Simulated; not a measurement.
# 5 guesses for ZrTiS₂ and where they end

These are results of an electronic-structure code, DFT PBE, scalar-relativistic, plane waves, PAW, not measurements. All cells share a 420 eV cutoff and Γ-centred k meshes spaced at most about 0.3 Å⁻¹ (about 0.25 or finer for metals, 2π included). No spin polarisation in the final relaxations.

Each guess was relaxed in cell and atoms at zero pressure, within the symmetry of its start. These are static total energies at zero pressure. Coordination counts S atoms around Ti and Zr (those within 1.25 times the shortest such distance or 1.15 times the sum of covalent radii).

| guess | made from | start group | V start (Å³/atom) | end group | V end (Å³/atom) | coordination at the end | gap on mesh (eV) | E over the lowest end (meV/atom) |
| --- | --- | --- | --- | --- | --- | --- | --- | --- |
| 1 | TaInSe2 type | P-6m2 | 19.0 | P-6m2 | 19.6 | Zr 2, Ti 6 | 0 | 273 |
| 2 | GaCuPt2 type | P4/mmm | 17.3 | ? | ? | ? | ? | ? |
| 3 | CaCuO2 type | P4/mmm | 17.4 | P4/mmm | 17.3 | Zr 8, Ti 4 | 0 | 183 |
| 4 | Ga2CoNi type | P4/mmm | 16.6 | P4/mmm | 15.6 | Zr 8, Ti 8 | 0 | 68 |
| 5 | MgTaN2 type | P4/mmm | 15.9 | P4/mmm | 16.8 | Zr 6, Ti 6 | 0 | 0 |

Guess 2 as it starts:

```xyz
4
Lattice="4.2622 0.0000 0.0000 0.0000 4.2622 0.0000 0.0000 0.0000 3.8003" Properties=species:S:1:pos:R:3 pbc="T T T"
Zr    0.0000    0.0000    0.0000
Ti    2.1311    2.1311    0.0000
S     2.1311    0.0000    1.9002
S     0.0000    2.1311    1.9002
```

Question: Fill in the missing row: what does this guess relax into, and where does it rank?

Answer: It ends in Zr and Ti ordered on caesium chloride sites, space group P4/mmm (No. 123), with a = 4.446 Å, c = 3.158 Å, 15.6 Å³/atom and no gap. It lies 59 meV/atom over the lowest end, above guess 5 and below guess 4. Counting S atoms around Ti and Zr, this end has Zr 8, Ti 8 and the lowest (guess 5) has Zr 6, Ti 6.

```cif
data_structure
_symmetry_space_group_name_H-M 'P4/mmm'
_symmetry_Int_Tables_number 123
_cell_length_a 4.4463
_cell_length_b 4.4463
_cell_length_c 3.1585
_cell_angle_alpha 90.000
_cell_angle_beta 90.000
_cell_angle_gamma 90.000
_cell_volume 62.44
loop_
_atom_site_label
_atom_site_type_symbol
_atom_site_symmetry_multiplicity
_atom_site_Wyckoff_symbol
_atom_site_fract_x
_atom_site_fract_y
_atom_site_fract_z
_atom_site_occupancy
Zr1 Zr 1 a 0.00000 0.00000 0.00000 1
Ti1 Ti 1 c 0.50000 0.50000 0.00000 1
S1 S 2 e 0.50000 0.00000 0.50000 1
```

The zero of energy is the elements' standard structures at the same level; no fitted shifts are applied.

Question: Is the lowest end bound against the elements?

Answer: Yes: its formation energy is −1.28 eV/atom. Whether it is stable depends on the other phases of the system, which aren't compared here.

The k mesh leaves some 4 meV/atom of noise in the energy of each metallic cell. The reference form of S is held partly by dispersion forces, which this level lacks. Cells relaxed within their symmetry can be saddle points. A lower structure may well exist outside this small set. Some candidate types were left out of the draw beforehand, so a known form may be missing.

Timing: 5 of the runs behind this (PBE cell relaxation; inputs of 4 atoms) took 62 s to 2.4 min of wall time each (median 83 s), on one thread of Arm Neoverse V1. Launch command: `dft run input.yaml --threads 1 --pin off --max-ram 2560MiB --backend cpu --events-out ev --progress --plain --runs-dir out`. The hosts were shared, and the program was a development build.
